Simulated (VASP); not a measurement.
# MgSe: single point with PBE

The system is MgSe.

```xyz
4
Lattice="4.2228 0.0000 0.0000 -2.1114 3.6571 0.0000 0.0000 0.0000 6.8122" Properties=species:S:1:pos:R:3 pbc="T T T"
Mg    0.0000    2.4380   -0.0130
Mg    2.1114    1.2190    3.3931
Se    0.0000    2.4380    2.5676
Se    2.1114    1.2190    5.9737
```

The cell was built by a generator and needn't be a form met in nature.

```
Program                : VASP 6.6.1
Task                   : single point
Functional             : PBE
Potentials or basis    : VASP PAW PBE potentials, release 64 (Mg, Se)
Cutoff                 : 520 eV
k mesh                 : 6 × 6 × 4
Occupations            : methfessel-paxton, width 0.2 eV
Spin                   : no spin polarisation
Dipole correction      : no
Further INCAR settings : ALGO = Normal; EDIFF = 1e-06; NBANDS = 16
```

```yaml
Pressure: 1.1 GPa
Largest_force: 0.009 eV/Å
Band_gap_on_the_k_mesh: 2.65 eV, direct
```

Forces in eV/Å, atoms in the order of the input:
```
Mg   0.000  0.000 -0.009
Mg   0.000  0.000 -0.009
Se   0.000  0.000  0.009
Se   0.000  0.000  0.009
```

Levels at points of the mesh, in eV from the valence-band top:
| k point | band 5 | band 6 | band 7 | band 8 | band 9 | band 10 | band 11 | band 12 |
| --- | --- | --- | --- | --- | --- | --- | --- | --- |
| (0.00, 0.00, 0.00) | -0.51 | -0.07 | -0.07 | 0.00 | 2.65 | 3.91 | 6.79 | 6.79 |
| (0.50, 0.00, 0.00) | -1.92 | -1.22 | -0.96 | -0.44 | 4.17 | 4.67 | 5.16 | 6.86 |
| (0.00, 0.00, 0.50) | -0.30 | -0.30 | -0.30 | -0.30 | 4.17 | 4.17 | 6.98 | 6.98 |
| (0.50, 0.00, 0.50) | -0.87 | -0.87 | -0.84 | -0.84 | 4.05 | 4.05 | 5.58 | 5.58 |

It took 18 s on 1 thread of Intel(R) Xeon(R) 6975P-C (Granite Rapids), on a shared host, peak memory 0.23 GiB.

A hybrid or GW would open this gap; PBE tends to underestimate it.
